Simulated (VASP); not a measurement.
# A VASP 6.6.1 single-point calculation on SnGe

INCAR

```
PREC = Accurate
LWAVE = .FALSE.
LASPH = .TRUE.
SIGMA = 0.02
NBANDS = 21
ENCUT = 700
LREAL = .FALSE.
IBRION = -1
ISIF = 2
GGA = PE
NSW = 0
NELM = 120
EDIFF = 1E-7
ISMEAR = -1
LCHARG = .FALSE.
```

KPOINTS

```
KPOINTS created by Atomic Simulation Environment
0
Monkhorst-Pack
8 8 8
0 0 0
```

POSCAR

```
Sn Ge
 1.0000000000000000
     0.0000000000000000    3.0655891990000002    3.0655891990000002
     3.1351780738000001    0.0000000000000000    3.0655891990000002
     3.1351780738000001    3.0655891990000002    0.0000000000000000
 Sn  Ge
   1   1
Cartesian
  0.0000000000000000  0.0000000000000000  0.0000000000000000
  1.5675890369000001  1.5327945994999999  1.5327945994999999
```

The recommended PBE PAW datasets give the neutral cell 28 valence electrons.

Command

```
mpirun -np 1 vasp_std
```

OSZICAR

```
N       E                     dE             d eps       ncg     rms          rms(c)
DAV:   1     0.234847974207E+03    0.23485E+03   -0.16933E+04  6590   0.324E+03
DAV:   2     0.287294739292E+02   -0.20612E+03   -0.20063E+03  6098   0.677E+02
DAV:   3    -0.677774279975E+01   -0.35507E+02   -0.35261E+02  7008   0.171E+02
DAV:   4    -0.836228740890E+01   -0.15845E+01   -0.15837E+01  6893   0.398E+01
DAV:   5    -0.840513302326E+01   -0.42846E-01   -0.42844E-01  7955   0.684E+00    0.311E+00
DAV:   6    -0.832462176495E+01    0.80511E-01   -0.98137E-02  8574   0.330E+00    0.180E+00
DAV:   7    -0.830091438936E+01    0.23707E-01   -0.69672E-02  6746   0.231E+00    0.327E-01
DAV:   8    -0.830199281474E+01   -0.10784E-02   -0.93713E-03  6963   0.129E+00    0.896E-02
DAV:   9    -0.830255725524E+01   -0.56444E-03   -0.10933E-03  6846   0.315E-01    0.450E-02
DAV:  10    -0.830266184271E+01   -0.10459E-03   -0.15973E-04  7037   0.140E-01    0.957E-03
DAV:  11    -0.830267115446E+01   -0.93118E-05   -0.28885E-05  6992   0.876E-02    0.414E-03
DAV:  12    -0.830267244328E+01   -0.12888E-05   -0.27607E-06  7789   0.157E-02    0.142E-03
DAV:  13    -0.830267289802E+01   -0.45474E-06   -0.59220E-07  5686   0.732E-03    0.448E-04
DAV:  14    -0.830267286386E+01    0.34166E-07   -0.33220E-08  4479   0.276E-03
   1 F= -.83026729E+01 E0= -.83025877E+01  d E =-.170254E-03
```

From OUTCAR

```
k-points           NKPTS =    144   k-points in BZ     NKDIM =    144   number of bands    NBANDS=     21

   NELECT =      28.0000    total number of electrons

   dimension x,y,z NGX =    40 NGY =   40 NGZ =   40
   dimension x,y,z NGXF=    80 NGYF=   80 NGZF=   80

  energy-cutoff  :      700.00
  volume of cell :       58.93
      direct lattice vectors                 reciprocal lattice vectors
     0.000000000  3.065589199  3.065589199    -0.159480574  0.163100783  0.163100783
     3.135178074  0.000000000  3.065589199     0.159480574 -0.163100783  0.163100783
     3.135178074  3.065589199  0.000000000     0.159480574  0.163100783 -0.163100783

 k-points in reciprocal lattice and weights: KPOINTS created by Atomic Simulation Env
   0.06250000  0.06250000  0.06250000       0.004
   0.18750000  0.06250000  0.06250000       0.004
   0.31250000  0.06250000  0.06250000       0.004
   0.43750000  0.06250000  0.06250000       0.004
  -0.43750000  0.06250000  0.06250000       0.004
  -0.31250000  0.06250000  0.06250000       0.004
  -0.18750000  0.06250000  0.06250000       0.004
  -0.06250000  0.06250000  0.06250000       0.004
   ...

 E-fermi :   4.9824

 k-point     1 :       0.0625    0.0625    0.0625
  band No.  band energies     occupation
      1     -19.5392      2.00000
      2     -19.5389      2.00000
      3     -19.5388      2.00000
      4     -19.5230      2.00000
      5     -19.5218      2.00000
      6     -16.5166      2.00000
      7     -16.5111      2.00000
      8     -16.5106      2.00000
      9     -16.4778      2.00000
     10     -16.4724      2.00000
     11      -6.2576      2.00000
     12       3.5412      2.00000
     13       4.8997      1.96851
     14       5.0099      0.40365
     15       5.3566      0.00000
     16       7.4819      0.00000
     17       7.4858      0.00000
     18       7.5980      0.00000
     19      10.9537      0.00000
     20      13.0144      0.00000
     21      13.3567      0.00000

 k-point     2 :       0.1875    0.0625    0.0625
  band No.  band energies     occupation
      1     -19.5392      2.00000
      2     -19.5391      2.00000
      3     -19.5386      2.00000
      4     -19.5226      2.00000
      5     -19.5212      2.00000
      6     -16.5140      2.00000
      7     -16.5119      2.00000
      8     -16.5089      2.00000
      9     -16.4783      2.00000
     10     -16.4724      2.00000
     11      -6.0438      2.00000
     12       2.1779      2.00000
     13       4.1230      2.00000
     14       4.8753      1.99063
     15       5.8619      0.00000
     16       7.6988      0.00000
     17       7.7394      0.00000
     18       8.6727      0.00000
     19      11.8929      0.00000
     20      12.3421      0.00000
     21      12.7862      0.00000

 ...

  Total        0.0899056      0.4388816      0.4388816      0.0000000      0.0000000      0.0000000
  in kB        2.4444277     11.9326752     11.9326752      0.0000000      0.0000000      0.0000000
  external PRESSURE =       8.7699261 kB  Pullay stress =       0.0000000 kB

 POSITION                                       TOTAL-FORCE (eV/Angst)
 -----------------------------------------------------------------------------------
      0.00000      0.00000      0.00000         0.000000     -0.000000     -0.000000
      1.56759      1.53279      1.53279        -0.000000      0.000000      0.000000
 -----------------------------------------------------------------------------------
    total drift:                               -0.000000     -0.000000     -0.000000

  FREE ENERGIE OF THE ION-ELECTRON SYSTEM (eV)
  ---------------------------------------------------
  free  energy   TOTEN  =        -8.3026728639 eV

  energy  without entropy=       -8.3025026101  energy(sigma->0) =       -8.30258774
```

It converged. Results: gap between bands v and c on the k mesh -0.06 eV (bands overlap: a metal); least direct gap on the k mesh 0.35 eV; pressure 0.9 GPa. Band v is the last that the valence electrons fill when counted band by band, and c is the next.

The shifted mesh misses Γ, so a band edge there is missed.

On sound settings PBE gives a gap of -0.16 eV on its mesh and a pressure of 0.8 GPa for the intended cell.

The run took about 1.7 min on one core of a shared host (Intel Xeon 6975P-C) and held 0.42 GiB at most.
